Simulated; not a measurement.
# Trial structures of GdTaO2: starts and ends

These are results of DFT PBE, scalar-relativistic, plane waves, PAW, not measurements. All cells share a 420 eV cutoff and Γ-centred k meshes spaced at most about 0.3 Å⁻¹ (about 0.25 or finer for metals, 2π included). Collinear spin in cells that started with moments and kept them past the coarse steps, no spin elsewhere.

Each guess was relaxed in cell and atoms at zero pressure, within the symmetry of its start. All energies are static (0 K, no zero-point motion). Coordination counts O atoms around Gd and Ta (those within 1.25 times the shortest such distance or 1.15 times the sum of covalent radii, 1.27 where that leaves under three; the shortest distance is added where it exceeds 1.18 times the sum of covalent radii).

```tsv
guess	made from	start group	V start (Å³/atom)	end group	V end (Å³/atom)	coordination at the end	gap on mesh (eV)	largest moment (μB)	E over the lowest end (meV/atom)
1	random cell	P4/mmm	16.2	P4/mmm	25.4	Gd 8 from 3.9 Å, Ta 4	0	7.1	698
2	random cell	P4/mmm	16.9	?	?	?	?	?	?
3	LiTlO2 type	P4/mmm	12.6	P4/mmm	13.0	Gd 6, Ta 6	0	6.7	320
4	CuPtO2 type	Pmmm	16.5	Pmmm	16.2	Gd 4, Ta 4	0	6.7	0
```

Guess 2 as it starts:

```yaml
crystal:
  lattice:
    - [3.99504, 0.00000, 0.00000]
    - [0.00000, 3.99504, 0.00000]
    - [0.00000, 0.00000, 4.24380]
  atoms:
    - { symbol: Gd, position: [0.50000, 0.50000, 0.00000] }
    - { symbol: Ta, position: [0.00000, 0.00000, 0.50000] }
    - { symbol: O, position: [0.00000, 0.50000, 0.00000] }
    - { symbol: O, position: [0.50000, 0.00000, 0.00000] }
```

Task: Predict the end of this guess and its energy over the lowest end.

Result: It ends in space group P4/mmm (No. 123), with a = 4.399 Å, c = 2.971 Å, 14.4 Å³/atom and no gap, with moments up to 6.7 μB. It lies 0.92 eV/atom over the lowest end, above guess 1 and so the highest of the set. Counting O atoms around Gd and Ta, this end has Gd 4, Ta 8 and the lowest (guess 4) has Gd 4, Ta 4.

```cif
data_structure
_symmetry_space_group_name_H-M 'P4/mmm'
_symmetry_Int_Tables_number 123
_cell_length_a 4.3988
_cell_length_b 4.3988
_cell_length_c 2.9710
_cell_angle_alpha 90.000
_cell_angle_beta 90.000
_cell_angle_gamma 90.000
_cell_volume 57.49
loop_
_atom_site_label
_atom_site_type_symbol
_atom_site_symmetry_multiplicity
_atom_site_Wyckoff_symbol
_atom_site_fract_x
_atom_site_fract_y
_atom_site_fract_z
_atom_site_occupancy
Gd1 Gd 1 c 0.50000 0.50000 0.00000 1
Ta1 Ta 1 b 0.00000 0.00000 0.50000 1
O1 O 2 f 0.00000 0.50000 0.00000 1
```

Energies over the elements count from the elements' standard structures at the same level (O₂ as a molecule), with no fitted energy shifts.

Task: Is the lowest end bound against the elements?

Result: Yes: its formation energy is −2.10 eV/atom. It lies below the elements, which doesn't yet make it stable against other compounds or structures.

These runs have no spin–orbit coupling, which can matter for Ta. In such compounds of Gd a zero gap at this level may well be an artefact, since no Hubbard U is applied. The magnetic state reached may not be the lowest. Cells relaxed within their symmetry can be saddle points. A lower structure may well exist outside this small set. Some candidate types were left out of the draw beforehand, so a known form may be missing.

Run times: 4 of the runs behind this (PBE cell relaxation; inputs of 4 atoms) took 4.4 to 7.8 min of wall time each, on one thread of Arm Neoverse V1. Launch command: `dft run input.yaml --threads 1 --pin off --max-ram 2560MiB --backend cpu --events-out ev --progress --plain --runs-dir out`. The hosts were shared, so the times are rough. The program was a development build.
